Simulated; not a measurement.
**SeO₂ — O-17 nuclear quadrupole resonance**

Cell: a structure deposited in the COD, its atoms then relaxed with PBE in this cell.

```yaml
crystal:
  lattice:
    - [5.07100, 0.00000, 0.00000]
    - [0.00000, 4.48320, 0.00000]
    - [0.00000, 0.00000, 14.96720]
  atoms:
    - { symbol: Se, position: [0.50000, 0.03920, 0.00358] }
    - { symbol: Se, position: [0.50000, 0.96080, 0.50358] }
    - { symbol: Se, position: [0.50000, 0.51083, 0.25155] }
    - { symbol: Se, position: [0.50000, 0.48917, 0.75155] }
    - { symbol: Se, position: [0.00000, 0.09821, 0.69062] }
    - { symbol: Se, position: [0.00000, 0.90179, 0.19062] }
    - { symbol: Se, position: [0.00000, 0.34153, 0.43868] }
    - { symbol: Se, position: [0.00000, 0.65847, 0.93868] }
    - { symbol: O, position: [0.50000, 0.59987, 0.48533] }
    - { symbol: O, position: [0.50000, 0.40013, 0.98533] }
    - { symbol: O, position: [0.24994, 0.61824, 0.17048] }
    - { symbol: O, position: [0.75006, 0.38176, 0.67048] }
    - { symbol: O, position: [0.75006, 0.61824, 0.17048] }
    - { symbol: O, position: [0.24994, 0.38176, 0.67048] }
    - { symbol: O, position: [0.00000, 0.47482, 0.33617] }
    - { symbol: O, position: [0.00000, 0.52518, 0.83617] }
    - { symbol: O, position: [0.00000, 0.03904, 0.08864] }
    - { symbol: O, position: [0.00000, 0.96096, 0.58864] }
    - { symbol: O, position: [0.25100, 0.05811, 0.42022] }
    - { symbol: O, position: [0.74900, 0.94189, 0.92022] }
    - { symbol: O, position: [0.74900, 0.05811, 0.42022] }
    - { symbol: O, position: [0.25100, 0.94189, 0.92022] }
    - { symbol: O, position: [0.50000, 0.15317, 0.22753] }
    - { symbol: O, position: [0.50000, 0.84683, 0.72753] }
```

Sites (sets of like atoms) are named by element and the number of their first atom in this list.

Method: Kohn–Sham DFT, PBE, plane waves and PAW (field gradients read without the response of the frozen cores, which leaves them typically 4 to 6 % off), scalar-relativistic, 420 eV cutoff, Γ-centred 5×5×2 k-points, Fermi–Dirac smearing 0.02 eV.

O-17: I = 5/2, Q = -25.58 mb (year-2017 value). Static lattice, zero field.

Task: At which frequencies do the O-17 NQR lines lie?

Result: For I = 5/2 and η = 0 the lines are 3|C_Q|/20 and twice that; η pulls their ratio below 2. At large η the states mix, and weaker lines appear at sums of the main ones; lines under 5 % of the strongest are left out.

```csv
site,atoms,V_zz (10²¹ V/m²),C_Q (MHz),η,line frequencies (MHz)
O9,"9, 10",13.86,-8.57,0.31,"1.41, 2.52"
O11,"11, 12, 13, 14",14.71,-9.10,0.96,"2.34, 2.42, 4.77"
O15,"15, 16",13.94,-8.62,0.33,"1.44, 2.53"
O17,"17, 18",13.98,-8.64,0.25,"1.38, 2.56"
O19,"19, 20, 21, 22",14.57,-9.01,0.98,"2.35, 2.39, 4.74"
O23,"23, 24",14.14,-8.75,0.31,"1.44, 2.58"
```

At O9, O15, O17 and O23 V_zz points along its bond to Se (within 2°) in each case.

The database entry as given showed forces above 3 eV/Å or a pressure above 30 GPa, though relaxing it moves no atom far.

Hardware: 1 thread of Arm Neoverse V2 (aarch64; 8 cores open to the job, memory cap 3.0 GiB, no GPU), a shared host with a load of 0.7 a core. Wall time 2.6 min, CPU time 2.6 min, peak memory 0.9 GiB.
